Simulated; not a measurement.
**RbGe: from a trial structure to a relaxed crystal**

All numbers below come from an electronic-structure code, DFT PBE, scalar-relativistic, plane waves, PAW. Cutoff 420 eV, Γ-centred k mesh, Gaussian smearing, no spin polarisation in the final step.

RbGe was placed on the wurtzite structure type (P6_3mc, No. 186), with Rb in place of Zn, Ge in place of O, at a guessed volume.

```xyz
4
Lattice="4.5345 0.0000 0.0000 -2.2672 3.9270 0.0000 0.0000 0.0000 7.2618" Properties=species:S:1:pos:R:3 pbc="T T T"
Rb    0.0000    2.6180    0.0000
Rb    2.2672    1.3090    3.6309
Ge    0.0000    2.6180    2.7747
Ge    2.2672    1.3090    6.4056
```

Steps on the 6×6×4 mesh (4 atoms). 12 of 14 steps are shown, and the free energy counts from the last. Trial steps that were taken back and renewals of the plane-wave basis can be among the rows.

| step | ΔF (meV/atom) | V (Å³/atom) | P (GPa) | largest force component (eV/Å) |
| --- | --- | --- | --- | --- |
| 1 | 950.1 | 32.33 | 14.66 | 0.058 |
| 2 | 598.7 | 37.24 | 8.80 | 0.002 |
| 3 | 375.6 | 42.58 | 4.87 | 0.002 |
| 5 | 232.4 | 52.87 | -0.19 | 0.014 |
| 6 | 176.4 | 52.87 | 1.52 | 0.014 |
| 7 | 148.4 | 56.59 | 0.85 | 0.031 |
| 8 | 127.2 | 61.73 | 0.15 | 0.062 |
| 9 | 93.9 | 63.89 | -0.29 | 0.102 |
| 10 | 62.8 | 66.09 | -0.80 | 0.079 |
| 12 | 10.2 | 60.02 | -0.36 | 0.022 |
| 13 | 5.6 | 57.72 | -0.03 | 0.001 |
| 14 | 0.0 | 57.72 | 0.15 | 0.001 |

A final relaxation ran on a 12×12×8 mesh. The relaxed crystal, P6_3/mmc (No. 194):

```cif
data_structure
_symmetry_space_group_name_H-M 'P6_3/mmc'
_symmetry_Int_Tables_number 194
_cell_length_a 6.2097
_cell_length_b 6.2097
_cell_length_c 7.0810
_cell_angle_alpha 90.000
_cell_angle_beta 90.000
_cell_angle_gamma 120.000
_cell_volume 236.46
loop_
_atom_site_label
_atom_site_type_symbol
_atom_site_symmetry_multiplicity
_atom_site_Wyckoff_symbol
_atom_site_fract_x
_atom_site_fract_y
_atom_site_fract_z
_atom_site_occupancy
Rb1 Rb 2 d 0.33333 0.66667 0.75000 1
Ge1 Ge 2 c 0.33333 0.66667 0.25000 1
```

```
Volume per atom          : 59.12 Å³
Density                  : 2.22 g/cm³
Energy over the elements : 1.00 eV/atom
Gap on the 12×12×8 mesh  : 0 eV (a metal)
```

Formation energies are uncorrected and refer to the elements' standard structures at the same level.

The final run used a 12×12×8 mesh on its 4-atom cell and 0.10 eV smearing. The k mesh leaves about 4 meV/atom of noise in metals.

A structure relaxed within its symmetry needn't be a true minimum.

Cost: 3 runs of about 4.6 core-minutes in all, on Intel Xeon Platinum 8375C (Ice Lake) (shared hosts).